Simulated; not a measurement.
Trial structures of InTe₄: starts and ends

Computed with DFT PBE, scalar-relativistic, plane waves, PAW. Settings: cutoff 420 eV, Γ-centred meshes spaced at most about 0.3 Å⁻¹, and about 0.25 Å⁻¹ or finer for metals (2π included), Gaussian smearing. No spin polarisation in the final relaxations.

Each guess was relaxed in cell and atoms at zero pressure, within the symmetry of its start. Temperature and zero-point effects are left out. Coordination counts Te atoms around In (those within 1.25 times the shortest such distance or 1.15 times the sum of covalent radii; a plus sign parts nearer from farther groups; the shortest distance is added where it is long for a bond).

```tsv
guess	made from	start group	V start (Å³/atom)	end group	V end (Å³/atom)	coordination at the end	gap on mesh (eV)	E over the lowest end (meV/atom)
1	Hg4Pt type	Im-3m	31.2	?	?	?	?	?
2	random cell	P4/mmm	34.0	P4/mmm	40.8	In 2+8 from 3.4 Å	0	0
3	random cell	Pm-3m	40.1	Pm-3m	40.0	In 12+8 from 4.1 Å	0	232
4	random cell	P6/mmm	31.6	P6/mmm	44.5	In 2	0	229
5	SiF4 type	I-43m	42.1	I-43m	35.3	In 4+4	0	176
```

Guess 1 as it starts:

```
In Te
1.0
    -3.39133    3.39133    3.39133
     3.39133   -3.39133    3.39133
     3.39133    3.39133   -3.39133
In Te
1 4
Direct
  0.00000 0.00000 0.00000
  0.50000 0.50000 0.50000
  0.50000 0.00000 0.00000
  0.00000 0.00000 0.50000
  0.00000 0.50000 0.00000
```

**Question.** Predict the end of this guess and its energy over the lowest end.

**Answer.** It ends in space group Im-3m (No. 229), with a = 7.033 Å, 34.8 Å³/atom and no gap. It lies 181 meV/atom over the lowest end, within the noise of guess 5 and below guess 4. Counting Te atoms around In, this end has In 8 and the lowest (guess 2) has In 2+8 from 3.4 Å.

```cif
data_structure
_symmetry_space_group_name_H-M 'P 1'
_symmetry_Int_Tables_number 1
_cell_length_a 6.0907
_cell_length_b 6.0907
_cell_length_c 6.0907
_cell_angle_alpha 109.471
_cell_angle_beta 109.471
_cell_angle_gamma 109.471
_cell_volume 173.93
loop_
_atom_site_label
_atom_site_type_symbol
_atom_site_fract_x
_atom_site_fract_y
_atom_site_fract_z
_atom_site_occupancy
In1 In 0.00000 0.00000 0.00000 1
Te1 Te 0.50000 0.50000 0.50000 1
Te2 Te 0.50000 0.00000 0.00000 1
Te3 Te 0.00000 0.00000 0.50000 1
Te4 Te 0.00000 0.50000 0.00000 1
```

Formation energies are uncorrected and refer to the elements' standard structures at the same level.

**Question.** Is the lowest end bound against the elements?

**Answer.** No: its formation energy is +0.07 eV/atom. It can't be a ground state, since the elements alone are lower.

For metals, differences of a few meV/atom aren't resolved. No dispersion correction is applied, so the spacing and binding between layers, chains or molecules are poorly described (P4/mmm), and this can change margins and order among such cells. Spin–orbit coupling, which can matter for Te, is left out. In P4/mmm, I-43m, Im-3m, P6/mmm, Pm-3m an odd number of electrons in the primitive cell allows no gap without spin; a larger cell or a magnetic state could open one. A magnetic state wasn't ruled out in cells without spin, among them P4/mmm, I-43m, Im-3m, P6/mmm, Pm-3m. The reference form of Te is held partly by dispersion forces, which this level lacks. Cells relaxed within their symmetry can be saddle points. A lower structure may well exist outside this small set. Some candidate types were left out of the draw beforehand, so a known form may be missing.

Timing: 5 of the runs behind this (PBE cell relaxation; inputs of 5 atoms) took 18 s to 2.2 min of wall time each (median 33 s), on one thread of Intel Xeon 6975P-C (Granite Rapids). Launch command: `dft run input.yaml --threads 1 --pin off --max-ram 2560MiB --backend cpu --events-out ev --progress --plain --runs-dir out`. The hosts were shared with other jobs. The program was a development build.
